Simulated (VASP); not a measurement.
# Settings for MnF₂: ion-clamped dielectric tensor

MnF₂, P4_2/mnm (no. 136), 6 atoms in the cell. PBEsol, DFT+U, ion-clamped dielectric tensor and Born charges; PAW potentials Mn_pv, F (PBE set). VASP 6.6.1.

Wanted: high-frequency dielectric tensor within 1 %; Born charges within 0.02 e.

Geometry: relaxed with this functional.

POSCAR:
```
MnF2
1.0
    4.8830853802      0.0000000000      0.0000000000
    0.0000000000      4.8830853802      0.0000000000
    0.0000000000      0.0000000000      3.3005443894
Mn F
2 4
Direct
    0.5000000000      0.5000000000      0.5000000000
    0.0000000000      0.0000000000      0.0000000000
    0.8046104132      0.1953895868      0.5000000000
    0.6953895868      0.6953895868      0.0000000000
    0.1953895868      0.8046104132      0.5000000000
    0.3046104132      0.3046104132      0.0000000000
```

The series start from k mesh: 6x6x8; Plane-wave cutoff (eV): 520; SCF threshold (eV): 1e-8; Precision mode: Accurate; Method: perturbation theory (LEPSILON); Bands in all (NBANDS): default; Projectors in real space: False. Each series keeps the choices made before it, and each single choice may use up half of a tolerance.

## k mesh

| k mesh | High-frequency dielectric tensor, largest deviation against the largest value | Born charges, largest deviation (e) | Time (s) |
|---|---|---|---|
| 4x4x4 | 0.36 % | 0.003 | 176 |
| 4x4x6 | 0.022 % | 0.000 | 206 |
| 6x6x8 | 0.0017 % | 0.000 | 384 |
| 6x6x10 (reference) | 0 % | 0.000 | 446 |

## Plane-wave cutoff (eV)

| Plane-wave cutoff (eV) | High-frequency dielectric tensor, largest deviation against the largest value | Born charges, largest deviation (e) | Time (s) |
|---|---|---|---|
| 320 | 2 % | 0.043 | 105 |
| 400 | 0.42 % | 0.009 | 120 |
| 460 | 0.072 % | 0.002 | 149 |
| 520 | 0.028 % | 0.001 | 176 |
| 640 (reference) | 0 % | 0.000 | 232 |

## SCF threshold (eV)

| SCF threshold (eV) | High-frequency dielectric tensor, largest deviation against the largest value | Born charges, largest deviation (e) | Time (s) |
|---|---|---|---|
| 0.0001 | 0.0012 % | 0.002 | 70 |
| 1e-5 | 0.0028 % | 0.000 | 83 |
| 1e-6 | 0.0011 % | 0.000 | 94 |
| 1e-7 | 0.00048 % | 0.000 | 107 |
| 1e-8 (reference) | 0 % | 0.000 | 120 |

## Precision mode

| Precision mode | High-frequency dielectric tensor, largest deviation against the largest value | Born charges, largest deviation (e) | SCF iterations | Time (s) |
|---|---|---|---|---|
| Accurate | 0 % | 0.000 | 78 | 70 |
| Normal | 0.012 % | 0.000 | 78 | 47 |
| Single | 0.023 % | 0.000 | 78 | 60 |

## Method

| Method | High-frequency dielectric tensor, largest deviation against the largest value | Born charges, largest deviation (e) | SCF iterations | Time (s) |
|---|---|---|---|---|
| perturbation theory (LEPSILON) | 0 % | 0.000 | 78 | 47 |
| LEPSILON with LPEAD | 0.54 % | 0.007 | 58 | 42 |
| LEPSILON with LPEAD, IPEAD 2 | 1.4 % | 0.007 | 57 | 41 |

## Projectors in real space

| Projectors in real space | High-frequency dielectric tensor, largest deviation against the largest value | Born charges, largest deviation (e) | SCF iterations | Time (s) |
|---|---|---|---|---|
| False | 0 % | 0.000 | 78 | 47 |
| Auto | 0.0075 % | 0.001 | 78 | 48 |

## Question

The rows run from the loosest to the tightest (no order: precision mode, method, projectors in real space). For each series: choose the loosest value from which every tighter one stays within half of the tolerance; where there is no order, keep the first row unless others stay within half of the tolerance and take at least 30 % less time, and then take the fastest.

## Answer

- k mesh: 4x4x4
- Plane-wave cutoff (eV): 400
- SCF threshold (eV): 0.0001
- Precision mode: Normal
- Method: perturbation theory (LEPSILON)
- Projectors in real space: False

## All choices together

| Input | High-frequency dielectric tensor, largest deviation against the largest value | Born charges, largest deviation (e) | Time (s) |
|---|---|---|---|
| program defaults, k mesh 4x4x4 (naive) | 0.42 % | 0.015 | 44 |
| chosen settings | 0.4 % | 0.009 | 47 |
| reference settings throughout | 0 % | 0.000 | 602 |

The tolerance is met.

Values of the reference run: High-frequency dielectric tensor: 2.42, 2.42, 2.517.

## The input

INCAR:
```
SYSTEM = MnF2
PREC     = Normal         ! precision mode
ENCUT    = 400            ! plane-wave cutoff, eV
EDIFF    = 1E-4           ! SCF threshold, eV
ISMEAR   = 0              ! smearing method
SIGMA    = 0.02           ! smearing width, eV
LREAL    = .False.        ! projectors in reciprocal space
LASPH    = .True.         ! aspherical terms in the spheres
ALGO     = Normal         ! electronic algorithm
NELM     = 120            ! most SCF steps
LWAVE    = .False.        ! write WAVECAR
LCHARG   = .False.        ! write CHGCAR
GGA      = PS             ! functional
ISPIN    = 2              ! spin polarisation
MAGMOM   = 4 -4 0 0 0 0   ! initial moments
LORBIT   = 11             ! projections on sites
LMAXMIX  = 4              ! l up to which the mixer works
LDAU     = .True.         ! DFT+U
LDAUTYPE = 2            
LDAUL    = 2 -1           ! shell
LDAUU    = 3.9 0          ! U, eV
LDAUJ    = 0 0          
LEPSILON = .True.         ! dielectric tensor by DFPT
KPAR     = 4             
```

KPOINTS:
```
Automatic mesh
0
Gamma
  4 4 4
  0 0 0
```

Commands:
```
cat potpaw_PBE.64/Mn_pv/POTCAR potpaw_PBE.64/F/POTCAR > POTCAR
mpirun -np 4 vasp_std > vasp.out
```

The naive input happens to agree within the tolerance here, in 44 s.

Limits: differences of forces, stresses or dipoles magnify SCF noise, so a threshold of 1e-7 eV is safer than a looser one that happens to pass; the cell was relaxed beforehand at a higher cutoff and on a dense mesh; whether these settings would do for relaxing it wasn't tried.

The chosen input took VASP 6.6.1 47 s on 4 cores (Intel Xeon Platinum 8488C (Sapphire Rapids)), a shared host.
